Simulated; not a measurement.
# SnTe (rocksalt): a single-point run

Aim: a sound single-point run of SnTe (rocksalt). The structure is shown as the input types it.

Program: an electronic-structure code. Level of theory: DFT PBE, scalar-relativistic, plane waves, PAW. These are calculated values, not measurements.

## Step 1: Starting point

Symmetry: Fm-3m, No. 225, cubic system. The conventional cell has a = 4.487 Å, b = 4.487 Å, c = 4.487 Å, α = 90.00°, β = 90.00°, γ = 90.00°. Around Sn (site symmetry m-3m) lie 6 Te at 2.24 Å. Te (site symmetry m-3m) is surrounded by 6 Sn at 2.24 Å.

Structure file:

```cif
data_structure
_symmetry_space_group_name_H-M 'Fm-3m'
_symmetry_Int_Tables_number 225
_cell_length_a 4.4872
_cell_length_b 4.4872
_cell_length_c 4.4872
_cell_angle_alpha 90.000
_cell_angle_beta 90.000
_cell_angle_gamma 90.000
_cell_volume 90.35
loop_
_atom_site_label
_atom_site_type_symbol
_atom_site_symmetry_multiplicity
_atom_site_Wyckoff_symbol
_atom_site_fract_x
_atom_site_fract_y
_atom_site_fract_z
_atom_site_occupancy
Sn1 Sn 4 b 0.50000 0.00000 0.00000 1
Te1 Te 4 a 0.00000 0.00000 0.00000 1
```

## Step 2: The calculation

The input, input.yaml:

```yaml
crystal:
  lattice:
    - [0.0, 2.24359902, 2.24359902]
    - [2.24359902, 0.0, 2.24359902]
    - [2.24359902, 2.24359902, 0.0]
  atoms:
    - { symbol: Sn, position: [0.5, 0.5, 0.5] }
    - { symbol: Te, position: [0.0, 0.0, 0.0] }
basis:
  ecutwfc: 420
  ecutrho_ratio: 4
kpoints:
  mp_grid: { grid: [10, 10, 10] }
hamiltonian:
  xc: pbe
scf:
  occupations: { method: gaussian, width: 0.05 }
  max_iter: 100
output:
  forces: true
  stress: true
```

Command:

```
dft run input.yaml --threads 2 --pin off --max-ram 2662MiB --backend cpu --events-out ev --progress --plain --runs-dir out
```

What happens when this is run?

This run ends as converged. It gives a pressure of 497 GPa, which is large; a structure far from rest gives such values too, whatever the setting.

The structure was scaled down until the atoms press into each other. The shortest distance in the input is 2.24 Å, between atoms 1 (Sn) and 2 (Te).

Remedy: use the intended lattice or bond lengths.

Run times: of two timed runs behind this (inputs of 2 atoms), the shorter took 0.72 s of wall time and the longer 1.5 s, on 2 threads of Arm Neoverse V2. Of these: PBE single point, 1.5 s. The hosts were shared with other jobs. The program was a development build.
